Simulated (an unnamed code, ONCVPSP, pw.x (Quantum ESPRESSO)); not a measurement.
Equation-of-state test of one ONCV potential (rubidium)

| Property | Result |
| --- | --- |
| Element | rubidium |
| Generator | ONCVPSP 4.0.1.1 (patched build) |
| Type | optimised norm-conserving Vanderbilt (ONCV) |
| Functional | PBEsol |
| Relativity | scalar-relativistic |
| Frozen core | [Ar] 3d10 |
| Valence charge | 9 |
| Reference configuration | 4s2 4p6 5s0.5 5p0.5 |
| Partial waves | 4s+5s: rc 2.05 bohr, ncon 4, nbas 9, qcut 7 1/bohr, 2 projectors; 4p+5p: rc 3.34 bohr, ncon 5, nbas 8, qcut 4.3 1/bohr, 2 projectors; d scattering state at 0.1 Ha: rc 3.05 bohr, ncon 3, nbas 7, qcut 3.5 1/bohr, 2 projectors, debl 2.9 Ha |
| Local potential | polynomial inside 1.30 bohr (lpopt 5, dvloc0 3 Ha) |
| Core correction | none |

Atomic tests: cutoffs needed: 14 Ha and 17 Ha (the cutoffs (Ha) at which the residual kinetic energy of the hardest occupied pseudo-wave falls to 1 and 0.1 mHa per electron); ghost test: no bound ghost flagged; GHOST(+) flagged for s at 201.2 eV; largest excitation error: -0.3 meV (all-electron minus pseudo) for 4s2 4p5 5s1 5p0, out of 4 test configurations.

Crystal test: fcc Rb in pw.x 7.5, no spin, 8³ k-points, Fermi–Dirac smearing 0.01 Ry, cutoffs 40/160 Ry. The reference is all-electron LAPW (unnamed code) with the same functional, mesh and smearing; V0 and B0 come from Birch–Murnaghan fits to the pressures at five volumes. Errors are pseudo minus all-electron; Δ is the rms difference of the E(V) curves that follow from these fits, minima aligned, over ±6 % about the mean V0. Mesh and smearing are coarse, so the numbers serve the comparison and aren't converged zero-temperature values; the lattice is a test structure that the element need not adopt.

| V (Å³/atom) | P all-electron (GPa) | P pseudo (GPa) |
| --- | --- | --- |
| 82.839 | 0.16 | 0.15 |
| 85.019 | 0.07 | 0.06 |
| 87.199 | -0.00 | -0.01 |
| 89.379 | -0.07 | -0.08 |
| 91.559 | -0.13 | -0.14 |

All-electron: a0 = 7.037 Å (V0 = 87.11 Å³/atom), B0 = 2.8 GPa.

Pseudopotential: mean pressure error (GPa): -0.01; a0 (Å): 7.029; a0 error (%): -0.12; B0 error (%): +0.9; Δ (meV/atom): 0.2.

**Question.** At the middle volume, how do free energy and pressure move when the wave cutoff is lowered (ecutrho kept at four times it)?

**Answer.**

```json
{"cutoff (Ry)": "18", "shift of F (meV/atom)": "+1028.2", "shift of P (GPa)": "-5.46"}
{"cutoff (Ry)": "24", "shift of F (meV/atom)": "+206.1", "shift of P (GPa)": "-1.75"}
{"cutoff (Ry)": "32", "shift of F (meV/atom)": "+14.3", "shift of P (GPa)": "-0.20"}
```

The run at the middle volume (29 k-points, 7 iterations) took about 20 s on one core of a shared host (Neoverse-N1, 64 threads, 124 GiB, load 55).
